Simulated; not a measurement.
Predict the output of the script below (the Python package of the program (0.2.0)).

`hfb_prototypes.py`:
```python
# -*- coding: utf-8 -*-
import csv
import warnings

import dft
import numpy as np
import spglib


def wurtzite(first, second, a):
    return (
        dft.Lattice.from_parameters(a, a, 1.633 * a, alpha=90, beta=90, gamma=120)
        .space_group(186)
        .atom(first, [1 / 3, 2 / 3, 0])
        .atom(second, [1 / 3, 2 / 3, 0.375])
    )


def zincblende(first, second, a):
    return (
        dft.Lattice.fcc(a)
        .space_group(216)
        .atom(first, [0, 0, 0])
        .atom(second, [0.25, 0.25, 0.25])
        .primitive()
    )


def nias(first, second, a):
    return (
        dft.Lattice.from_parameters(a, a, 1.6 * a, alpha=90, beta=90, gamma=120)
        .space_group(194)
        .atom(first, [0, 0, 0])
        .atom(second, [1 / 3, 2 / 3, 0.25])
    )


def rocksalt(first, second, a):
    return dft.Crystal.rocksalt(first, second, a=a)


def compute(name, crystal):
    calc = crystal.calculation()
    calc = calc.functional(dft.Functional.LDA)
    calc = calc.basis(460)
    calc = calc.kpoints(spacing=0.33)
    calc = calc.occupations('cold', width=0.1)
    calc = calc.stress().band_table()
    calc = calc.relax(force_tolerance=0.01, max_steps=40, cell=True)
    return calc.run(threads=1, pin='off')

def relaxed_twice(name, crystal):
    # the second pass draws mesh and plane waves anew for the relaxed cell
    first = compute(name, crystal)
    again = dft.Crystal(lattice=dft.Lattice.of(first.lattice.cell_ang))
    for site in first.report['lattice']['sites']:
        again = again.atom(site['symbol'], site['position_frac'])
    return compute(name, again)


def space_group(outcome):
    sites = outcome.report['lattice']['sites']
    kinds = sorted({site['symbol'] for site in sites})
    cell = (outcome.lattice.cell_ang, [site['position_frac'] for site in sites], [kinds.index(site['symbol']) for site in sites])
    return spglib.get_spacegroup(cell, symprec=0.01)


def volume_per_atom(outcome):
    return abs(np.linalg.det(outcome.lattice.cell_ang)) / len(outcome.lattice.sites)

warnings.simplefilter('ignore', dft.DeckWarning)

phases = {}
phases['wurtzite'] = wurtzite('Hf', 'B', 3.49)
phases['zincblende'] = zincblende('Hf', 'B', 4.94)
phases['NiAs'] = nias('Hf', 'B', 3.27)
phases['rocksalt'] = rocksalt('Hf', 'B', 4.62)

done = {name: relaxed_twice(name, crystal) for name, crystal in phases.items()}

energy = {name: o.report['energy_sigma0_ev'] / len(o.lattice.sites) for name, o in done.items()}
lowest = min(energy.values())
rows = [(name, len(o.lattice.sites), 1000 * (energy[name] - lowest), space_group(o), volume_per_atom(o)) for name, o in done.items()]
rows.sort(key=lambda row: row[2])
with open('prototypes.csv', 'w', newline='') as handle:
    writer = csv.writer(handle)
    writer.writerow(['phase', 'atoms', 'dE (meV/atom)', 'space group', 'V (A^3/atom)'])
    writer.writerows([round(v, 4) if isinstance(v, float) else v for v in row] for row in rows)
print(open('prototypes.csv').read())
print('order:', ' < '.join(row[0] for row in rows))
```

Running `python hfb_prototypes.py` prints:
```text
phase,atoms,dE (meV/atom),space group,V (A^3/atom)
rocksalt,2,0.0,Fm-3m (225),13.3755
NiAs,4,423.1027,P6_3/mmc (194),14.0235
wurtzite,4,632.7459,P6_3/mmc (194),16.2966
zincblende,2,1038.7369,F-43m (216),16.9514

order: rocksalt < NiAs < wurtzite < zincblende
```

Caveats:
- For the metals among these phases the mesh is modest: differences between phases can be off by up to 40 meV an atom.
- Spin-orbit coupling, which matters for elements this heavy, is left out.
- The cells are built on prototypes, so most aren't the phase found in nature. Rows bear the name of their start, and a relaxation keeps or raises the symmetry. Differences under about 40 meV an atom lie within the error of mesh and functional.
- Wall time of the script: 2.8 min on 1 thread of Arm Neoverse V1 (shared host), peak memory 0.44 GiB.

(A comment or docstring line of the script was reworded after the run, the code is as it ran; lines on the test bed's own set-up are left out of the output.)
